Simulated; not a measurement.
# Quadrupolar parameters in BaBiO₃

The cell is an entry of the Crystallography Open Database (COD), ions relaxed with PBE at fixed cell.

```
CELL_PARAMETERS angstrom
5.31028 -3.06610 0.00000
5.31028 3.06610 0.00000
-3.58183 0.00000 5.04236
ATOMIC_POSITIONS crystal
Ba 0.24928 0.24928 0.74106
Ba 0.75072 0.75072 0.25894
Bi 0.00000 0.00000 0.00000
Bi 0.50000 0.50000 0.50000
O 0.25930 0.25930 0.17855
O 0.74070 0.74070 0.82145
O 0.69866 0.21143 0.69488
O 0.78857 0.30134 0.30512
O 0.30134 0.78857 0.30512
O 0.21143 0.69866 0.69488
```

Sites (sets of like atoms) are named by element and the number of their first atom in this list.

Level of theory: DFT, r2SCAN, plane waves and PAW, scalar-relativistic, 500 eV cutoff, Γ-centred 9×9×9 k-points, Fermi–Dirac smearing 0.05 eV.

C_Q = eQV_zz/h, which is 24.18 MHz for Q = 1 b and V_zz = 10²¹ V/m²; η = (V_xx − V_yy)/V_zz. Directions are in the Cartesian axes of the cell vectors above, for the atom listed; none is given where the gradient is under 0.02 or η is above 0.95.

```
site  first atom                                                first shell  V_zz (10²¹ V/m²)     η  direction of V_zz (x, y, z)
  Ba           1                     5 O at 2.65–2.79 Å; also 2 O at 3.12 Å             -7.68  0.63              -0.55 0.00 0.84
 Bi3           3                                         6 O at 2.28–2.30 Å             -1.81  0.16              -0.01 0.00 1.00
 Bi4           4                                         6 O at 2.14–2.15 Å             -1.71  0.03              1.00 0.00 -0.06
  O5           5   2 Bi at 2.15–2.30 Å, 1 Ba at 2.65 Å; also 2 Ba at 3.12 Å             11.13  0.06               0.75 0.00 0.67
  O7           7  2 Bi at 2.14–2.28 Å, angle 160°; also 2 Ba at 2.77–2.79 Å             11.02  0.02              0.50 0.68 -0.54
```

At Ba V_zz points along its shortest bond, to O (within 1°). At O5 V_zz points along its shortest bond, to Bi (within 8°). At O7 V_zz points along the line of its two bonds (within 6°).

Spin–orbit coupling is left out, which by the program's warning shifts gradients at and beside heavy atoms such as Bi by some per cent, and by up to a factor of two. With a gap of 0.3 eV under a smearing of 0.05 eV the band edges are partly filled, so small gradients can hang on the smearing and the k-mesh.

The run took 23 s of wall time (84 s of CPU time) and 2.1 GiB at its peak, on 4 threads of AMD EPYC 9R45 (Zen 5) (x86_64; 16 cores open to the job, memory cap 8.0 GiB, no GPU), a shared host with a load of 0.2 a core.
